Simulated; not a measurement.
# GdSn3 (AuCu3 type): equation of state

An exercise on one series of results from a longer session: the logs are not shown, and one member is left open.

Program: an electronic-structure code. Level of theory: DFT PBE, scalar-relativistic, plane waves, PAW. These are calculated values, not measurements.

1 further run of the same task is left out (it didn't finish).

### The system as given

It takes space group Pm-3m (No. 221, cubic). The conventional cell has a = 4.732 Å, b = 4.732 Å, c = 4.732 Å, α = 90.00°, β = 90.00°, γ = 90.00°. Gd (site symmetry m-3m) has 12 Sn at 3.35 Å as nearest neighbours. Sn (site symmetry 4/mmm) is surrounded by 4 Gd at 3.35 Å and 8 Sn at 3.35 Å. Sn (site symmetry 4/mmm) has 8 Sn at 3.35 Å and 4 Gd at 3.35 Å as nearest neighbours.

Structure file:

```cif
data_structure
_symmetry_space_group_name_H-M 'P 1'
_symmetry_Int_Tables_number 1
_cell_length_a 4.7323
_cell_length_b 4.7323
_cell_length_c 9.4647
_cell_angle_alpha 90.000
_cell_angle_beta 90.000
_cell_angle_gamma 90.000
_cell_volume 211.96
loop_
_atom_site_label
_atom_site_type_symbol
_atom_site_fract_x
_atom_site_fract_y
_atom_site_fract_z
_atom_site_occupancy
Gd1 Gd 0.00000 0.00000 0.00000 1
Sn1 Sn 0.00000 0.50000 0.25000 1
Sn2 Sn 0.50000 0.50000 0.00000 1
Sn3 Sn 0.50000 0.00000 0.25000 1
Gd2 Gd 0.00000 0.00000 0.50000 1
Sn4 Sn 0.00000 0.50000 0.75000 1
Sn5 Sn 0.50000 0.50000 0.50000 1
Sn6 Sn 0.50000 0.00000 0.75000 1
```

An earlier run at PBE left this cell at 26.495 Å³/atom and 0.02 GPa (8×8×4 mesh). The large moments point both ways and cancel.

Volume factors to run: 0.980, 1.020, 0.960, 1.040, 1.070, 1.100, 0.945.

Set-up of the first run:

input.yaml reads:

```yaml
crystal:
  lattice:
    - [4.7005863079, 0.0, 0.0]
    - [0.0, 4.7005863079, 0.0]
    - [0.0, 0.0, 9.4011726159]
  atoms:
    - { symbol: Gd, position: [0.0, 0.0, 0.0], spin: 7.63 }
    - { symbol: Sn, position: [0.0, 0.5, 0.25] }
    - { symbol: Sn, position: [0.5, 0.5, 0.0] }
    - { symbol: Sn, position: [0.5, 0.0, 0.25] }
    - { symbol: Gd, position: [0.0, 0.0, 0.5], spin: -7.63 }
    - { symbol: Sn, position: [0.0, 0.5, 0.75] }
    - { symbol: Sn, position: [0.5, 0.5, 0.5] }
    - { symbol: Sn, position: [0.5, 0.0, 0.75] }
basis:
  ecutwfc: 420
  ecutrho_ratio: 4
kpoints:
  mp_grid: { grid: [8, 8, 4] }
hamiltonian:
  xc: pbe
scf:
  occupations: { method: gaussian, width: 0.05 }
output:
  forces: true
  stress: true
  eigenvalues: true
  populations: true
magnetization:
  spin_polarized: true
relax:
  f_tol: 0.01
  max_steps: 40
  cell: { stress_tol: 0.1, fix: [volume] }
```

On the command line:

```sh
> dft run input.yaml --threads 2 --pin off --max-ram 2662MiB --backend cpu --events-out ev --progress --plain --runs-dir out
```

Among the steps run: Scaling the volume by 0.980; Volume × 1.020; Scaling the volume by 0.960; Scaling the volume by 1.040; Scaling the volume by 1.070; Volume × 1.100; At 0.945 of the relaxed volume.

One of the session's tables, all rows but one given; the rest of the session is left out.

It belongs to the step «The fit». 

| volume (Å³/atom) | energy (meV/atom) | pressure (GPa) |
| --- | --- | --- |
| 25.038 | 15.47 | 3.58 |
| 25.436 | 7.96 | 2.49 |
| 25.965 | 1.93 | 1.18 |
| 26.495 | 0.00 | 0.02 |
| 27.025 | 1.68 | -1.01 |
| 27.555 | ? | ? |
| 28.350 | 19.23 | -3.15 |
| 29.145 | 37.52 | -4.20 |

Estimate the missing values for volume (Å³/atom) = 27.555.

Worked estimate for «energy (meV/atom)». A straight line through the neighbours (27.025, 1.68) and (28.350, 19.23) gives 1.68 + (19.23 − 1.68) × (27.555 − 27.025) / (28.350 − 27.025) = 8.70; a parabola fitted to 4 rows on both sides gives 6.70.

The run gave: energy (meV/atom): 6.55; pressure (GPa): -1.93. In «energy (meV/atom)» the line misses by +2.15 and the parabola by +0.15.

To keep in mind: Warnings in the runs' records: k point list ram cut, stability check not made.

Run times: 8 of the runs behind this (inputs of 8 atoms) needed 69 s to 4.7 min of wall time each (median 79 s), on 2 threads of Arm Neoverse V2. The hosts were shared, so the times are rough. The program was a development build.
